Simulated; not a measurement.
Theory: DFT PBE, scalar-relativistic, plane waves, PAW. Settings: cutoff 420 eV, Γ-centred meshes spaced at most about 0.3 Å⁻¹, and about 0.25 Å⁻¹ or finer for metals (2π included), Gaussian smearing. No spin polarisation in the final relaxations.

These are static total energies at zero pressure.

Compare these two cells of MgSc2Br, each relaxed at this level.

A. Space group P6/mmm (No. 191), hexagonal, a = 3.348 Å, c = 11.416 Å. Mg has 2 Sc at 3.15 Å and 6 Mg at 3.35 Å; Sc is surrounded by 1 Br at 2.56 Å, 1 Mg at 3.15 Å and 6 Sc at 3.35 Å; around Br lie 2 Sc at 2.56 Å.

B. Space group Cmcm (No. 63), orthorhombic, a = 3.496 Å, b = 11.595 Å, c = 8.761 Å. Mg is surrounded by 3 Br at 3.10–3.21 Å, 8 Sc at 3.19–3.32 Å and 2 Mg at 3.50 Å; Sc is surrounded by 3 Br at 2.81–2.95 Å, 3 Sc at 3.16–3.25 Å, 4 Mg at 3.19–3.32 Å and 2 Sc at 3.50 Å; Br is surrounded by 6 Sc at 2.81–2.95 Å, 3 Mg at 3.10–3.21 Å and 2 Br at 3.50 Å.

Problem. Which form is favoured at zero pressure, and by what margin per atom?

Solution. B is lower, by 0.36 eV/atom. A has space group P6/mmm (No. 191), 27.7 Å³/atom and no gap on its mesh; B has space group Cmcm (No. 63), 22.2 Å³/atom and no gap. Counting Mg or Sc atoms around Br (for each partner element, those within 1.25 times its shortest distance or 1.15 times the sum of covalent radii, where it is the nearest in units of that sum or under 1.3; a plus sign parts groups by distance over the sum of covalent radii), A has Br 2 and B has Br 6+3. The denser one is the lower, and pressure would at first widen the difference. Both come from invented guesses. A third cell relaxed alike, in P-3m1, lies 28 meV/atom below the lower of the two.

In P6/mmm an odd number of electrons in the primitive cell allows no gap without spin; a larger cell or a magnetic state could open one. Cells relaxed within their symmetry can be saddle points.

Time and hardware: 3 of the runs behind this (PBE cell relaxation; inputs of 4 to 8 atoms) took 1.9 to 8.9 min of wall time each, on one thread of Arm Neoverse N1. Launch command: `dft run input.yaml --threads 1 --pin off --max-ram 2560MiB --backend cpu --events-out ev --progress --plain --runs-dir out`. The hosts were shared, so the times are rough. The program was a development build.
